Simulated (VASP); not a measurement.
Wanted: the native input for a VASP 6.6.1 run.

```
Task                   : relaxation of the atoms
Functional             : PBE
Potentials or basis    : VASP PAW PBE potentials, release 64 (Cl, Cs_sv)
Cutoff                 : 520 eV
k mesh                 : 1 × 1 × 1
Occupations            : gaussian, width 0.01 eV
Spin                   : no spin polarisation
Further INCAR settings : ALGO = Fast; EDIFF = 1e-07; IBRION = 2; EDIFFG = -0.005; NSW = 60
```

The structure of ClCs lies in POSCAR:

```
CsCl
1.0
    9.0000000000      0.0000000000      0.0000000000
    0.0000000000      9.0000000000      0.0000000000
    0.0000000000      0.0000000000     12.0000000000
Cl Cs
1 1
Direct
    0.4977810000      0.5033160000      0.3811840000
    0.5006720000      0.5017740000      0.6235310000
```

The cell isn't the ideal one: atoms moved at random, drawn with an rms of 0.02 Å.

The input as run:

INCAR

```
SYSTEM = CsCl
  ALGO = Fast
  EDIFF = 1E-7
  EDIFFG = -0.005
  ENCUT = 520
  GGA = PE
  IBRION = 2
  ISIF = 2
  ISMEAR = 0
  LASPH = .TRUE.
  LCHARG = .FALSE.
  LREAL = .FALSE.
  LWAVE = .FALSE.
  NELM = 100
  NSW = 60
  PREC = Accurate
  SIGMA = 0.01
```

KPOINTS

```
k-points
0
G
  1 1 1
  0 0 0
```

Potentials or basis: VASP PAW PBE potentials, release 64 (Cl, Cs_sv).

Launch:

```sh
$ cat potpaw_PBE.64/Cl/POTCAR potpaw_PBE.64/Cs_sv/POTCAR > POTCAR
$ mpirun -np 1 vasp_gam > vasp.out
```

Results of the run:

```json
{
 "Energy gained by relaxing": "0.1 meV/atom",
 "Ionic steps": "3",
 "Largest force after relaxing": "0.005 eV/Å",
 "Gap between the frontier levels": "3.16 eV"
}
```

Caveat: spin-orbit coupling is left out, which moves the levels of the heavy elements.

It took 3.2 min on 1 thread of Intel(R) Xeon(R) Platinum 8488C (Sapphire Rapids) (shared host), peak memory 0.88 GiB.
